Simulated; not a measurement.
# LiYTl2Cl6: the cost of one run

Computed with an electronic-structure code (reference: DFT PBE, plane waves, PAW, scalar-relativistic, no spin polarisation, unless a step's input says otherwise).

1 further run of the same task is left out (set aside as unsound or not needed).

## (1) The structure to begin with

The structure is cubic, space group Fm-3m (No. 225). Conventional cell: a = 9.912 Å, b = 9.912 Å, c = 9.912 Å, α = 90.00°, β = 90.00°, γ = 90.00°. Y (site symmetry m-3m) is surrounded by 6 Cl at 2.48 Å. Around Cl (site symmetry 4mm) lie 1 Li at 2.47 Å and 1 Y at 2.48 Å and 4 Tl at 3.50 Å. Li (site symmetry m-3m) is surrounded by 6 Cl at 2.47 Å. Tl (site symmetry -43m) is surrounded by 12 Cl at 3.50 Å.

Coordinates:

```cif
data_structure
_symmetry_space_group_name_H-M 'Fm-3m'
_symmetry_Int_Tables_number 225
_cell_length_a 9.9115
_cell_length_b 9.9115
_cell_length_c 9.9115
_cell_angle_alpha 90.000
_cell_angle_beta 90.000
_cell_angle_gamma 90.000
_cell_volume 973.70
loop_
_atom_site_label
_atom_site_type_symbol
_atom_site_symmetry_multiplicity
_atom_site_Wyckoff_symbol
_atom_site_fract_x
_atom_site_fract_y
_atom_site_fract_z
_atom_site_occupancy
Y1 Y 4 a 0.00000 0.00000 0.00000 1
Cl1 Cl 24 e 0.25046 0.00000 0.00000 1
Li1 Li 4 b 0.50000 0.00000 0.00000 1
Tl1 Tl 8 c 0.25000 0.75000 0.75000 1
```

## (2) The reference run

File input.yaml:

```yaml
crystal:
  lattice:
    - [0.0, 4.955769, 4.955769]
    - [4.955769, 0.0, 4.955769]
    - [4.955769, 4.955769, 0.0]
  atoms:
    - { symbol: "Y", position: [0.0, 0.0, 0.0] }
    - { symbol: Cl, position: [0.74954, 0.25046, 0.25046] }
    - { symbol: Cl, position: [0.25046, 0.74954, 0.25046] }
    - { symbol: Cl, position: [0.25046, 0.74954, 0.74954] }
    - { symbol: Cl, position: [0.74954, 0.25046, 0.74954] }
    - { symbol: Cl, position: [0.25046, 0.25046, 0.74954] }
    - { symbol: Cl, position: [0.74954, 0.74954, 0.25046] }
    - { symbol: Li, position: [0.5, 0.5, 0.5] }
    - { symbol: Tl, position: [0.25, 0.25, 0.25] }
    - { symbol: Tl, position: [0.75, 0.75, 0.75] }
  symmetry: { tolerance: 0.0003 }
kpoints:
  mp_grid: { grid: [3, 3, 3], shift: [0, 0, 0] }
magnetization:
  spin_polarized: false
scf:
  occupations: { method: fermi_dirac, width: 0.0394 }
hamiltonian:
  pseudopotentials: { kind: paw }
  xc: pbe
basis:
  ecutwfc: 420
output:
  forces: true
  stress: true
  eigenvalues: true
  write_density: true
  write_potential: true
  elf: true
  volumetric_format: npy
```

Command:

```sh
$ dft run input.yaml --threads 1 --pin off --max-ram 2560MiB --backend cpu --events-out ev --progress --plain --runs-dir out
```

What time and memory should one allow on 1 thread of Intel Xeon Platinum 8488C (Sapphire Rapids), shared host?

About 3 s, with a peak of 0.54 GiB.
